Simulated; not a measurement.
A relaxation computed with an electronic-structure code, from input to last step.

```yaml
crystal:
  lattice:
    - [4.3908155191, 0.0, 0.0]
    - [0.0, 4.3908155191, 0.0]
    - [0.0, 0.0, 4.3908155191]
  atoms:
    - { symbol: Nb, position: [0.5, 0.0, 0.0] }
    - { symbol: Nb, position: [0.0, 0.5, 0.0] }
    - { symbol: Nb, position: [0.0, 0.0, 0.5] }
    - { symbol: Pb, position: [0.0, 0.0, 0.0] }
basis:
  ecutwfc: 420
kpoints:
  mp_grid: { grid: [4, 4, 4] }
hamiltonian:
  xc: pbe
scf:
  occupations: { method: gaussian, width: 0.1 }
  lower_state_search: "off"
output:
  forces: true
  stress: true
  eigenvalues: true
relax:
  adjacent_minimum: "off"
  f_tol: 0.04
  max_steps: 70
  cell: { stress_tol: 0.4 }
```

```bash
dft run input.yaml --threads 1 --pin off --max-ram 2560MiB --backend cpu --events-out ev --progress --plain --runs-dir out
```

These are results of DFT PBE, scalar-relativistic, plane waves, PAW, not measurements.

Of 10 frames 9 are shown, positions in Å and forces in eV/Å; the SCF threshold varies from step to step. Steps run on the plane waves of an earlier cell, with a Pulay correction in the pressure. The basis is chosen afresh for the last frame, the zero of the energies, and at times for earlier ones too; energy and pressure step there, also at an unchanged geometry. Here that happened at step 7 (-40 meV/atom, 1.9 GPa); the frames before carry an error of that size.

```xyz
4
Lattice="4.3908 0.0000 0.0000 0.0000 4.3908 0.0000 0.0000 0.0000 4.3908" Properties=species:S:1:pos:R:3:forces:R:3 pbc="T T T" step=1 free_energy_over_end_meV_per_atom=3049.37 pressure_GPa=101.78
Nb    2.1954    0.0000    0.0000    0.0000    0.0000    0.0000
Nb    0.0000    2.1954    0.0000    0.0000    0.0000    0.0000
Nb    0.0000    0.0000    2.1954    0.0000    0.0000    0.0000
Pb    0.0000    0.0000    0.0000    0.0000    0.0000    0.0000
4
Lattice="4.6011 0.0000 0.0000 0.0000 4.6011 0.0000 0.0000 0.0000 4.6011" Properties=species:S:1:pos:R:3:forces:R:3 pbc="T T T" step=2 free_energy_over_end_meV_per_atom=1513.19 pressure_GPa=56.97
Nb    2.3006    0.0000    0.0000    0.0000    0.0000    0.0000
Nb    0.0000    2.3006    0.0000    0.0000    0.0000    0.0000
Nb    0.0000    0.0000    2.3006    0.0000    0.0000    0.0000
Pb    0.0000    0.0000    0.0000    0.0000    0.0000    0.0000
4
Lattice="4.8152 0.0000 0.0000 0.0000 4.8152 0.0000 0.0000 0.0000 4.8152" Properties=species:S:1:pos:R:3:forces:R:3 pbc="T T T" step=3 free_energy_over_end_meV_per_atom=597.20 pressure_GPa=28.18
Nb    2.4076    0.0000    0.0000    0.0000    0.0000    0.0000
Nb    0.0000    2.4076    0.0000    0.0000    0.0000    0.0000
Nb    0.0000    0.0000    2.4076    0.0000    0.0000    0.0000
Pb    0.0000    0.0000    0.0000    0.0000    0.0000    0.0000
4
Lattice="5.0292 0.0000 0.0000 0.0000 5.0292 0.0000 0.0000 0.0000 5.0292" Properties=species:S:1:pos:R:3:forces:R:3 pbc="T T T" step=4 free_energy_over_end_meV_per_atom=150.62 pressure_GPa=10.19
Nb    2.5146    0.0000    0.0000    0.0000    0.0000    0.0000
Nb    0.0000    2.5146    0.0000    0.0000    0.0000    0.0000
Nb    0.0000    0.0000    2.5146    0.0000    0.0000    0.0000
Pb    0.0000    0.0000    0.0000    0.0000    0.0000    0.0000
4
Lattice="5.2422 0.0000 0.0000 0.0000 5.2422 0.0000 0.0000 0.0000 5.2422" Properties=species:S:1:pos:R:3:forces:R:3 pbc="T T T" step=5 free_energy_over_end_meV_per_atom=50.28 pressure_GPa=-1.59
Nb    2.6211    0.0000    0.0000    0.0000    0.0000    0.0000
Nb    0.0000    2.6211    0.0000    0.0000    0.0000    0.0000
Nb    0.0000    0.0000    2.6211    0.0000    0.0000    0.0000
Pb    0.0000    0.0000    0.0000    0.0000    0.0000    0.0000
4
Lattice="5.2068 0.0000 0.0000 0.0000 5.2068 0.0000 0.0000 0.0000 5.2068" Properties=species:S:1:pos:R:3:forces:R:3 pbc="T T T" step=6 free_energy_over_end_meV_per_atom=46.72 pressure_GPa=0.08
Nb    2.6034    0.0000    0.0000    0.0000    0.0000    0.0000
Nb    0.0000    2.6034    0.0000    0.0000    0.0000    0.0000
Nb    0.0000    0.0000    2.6034    0.0000    0.0000    0.0000
Pb    0.0000    0.0000    0.0000    0.0000    0.0000    0.0000
4
Lattice="5.2068 0.0000 0.0000 0.0000 5.2068 0.0000 0.0000 0.0000 5.2068" Properties=species:S:1:pos:R:3:forces:R:3 pbc="T T T" step=7 free_energy_over_end_meV_per_atom=6.64 pressure_GPa=1.98
Nb    2.6034    0.0000    0.0000    0.0000    0.0000    0.0000
Nb    0.0000    2.6034    0.0000    0.0000    0.0000    0.0000
Nb    0.0000    0.0000    2.6034    0.0000    0.0000    0.0000
Pb    0.0000    0.0000    0.0000    0.0000    0.0000    0.0000
4
Lattice="5.2483 0.0000 0.0000 0.0000 5.2483 0.0000 0.0000 0.0000 5.2483" Properties=species:S:1:pos:R:3:forces:R:3 pbc="T T T" step=8 free_energy_over_end_meV_per_atom=0.41 pressure_GPa=0.43
Nb    2.6241    0.0000    0.0000    0.0000    0.0000    0.0000
Nb    0.0000    2.6241    0.0000    0.0000    0.0000    0.0000
Nb    0.0000    0.0000    2.6241    0.0000    0.0000    0.0000
Pb    0.0000    0.0000    0.0000    0.0000    0.0000    0.0000
4
Lattice="5.2597 0.0000 0.0000 0.0000 5.2597 0.0000 0.0000 0.0000 5.2597" Properties=species:S:1:pos:R:3:forces:R:3 pbc="T T T" step=10 free_energy_over_end_meV_per_atom=0.00 pressure_GPa=0.04
Nb    2.6298    0.0000    0.0000    0.0000    0.0000    0.0000
Nb    0.0000    2.6298    0.0000    0.0000    0.0000    0.0000
Nb    0.0000    0.0000    2.6298    0.0000    0.0000    0.0000
Pb    0.0000    0.0000    0.0000    0.0000    0.0000    0.0000
```

The start puts this composition into another compound's structure type, which needn't suit it. The cell swells from 21.2 to 36.4 Å³ an atom, so the end can be far from any stable crystal. At the end the space group is Pm-3m (tolerance 0.05 Å).

Time: 25 s on 1 thread of Arm Neoverse V1, with other jobs on the host, peak memory 0.39 GiB.

The k mesh is coarse. Spin–orbit coupling is left out, which can shift energies with elements as heavy as these.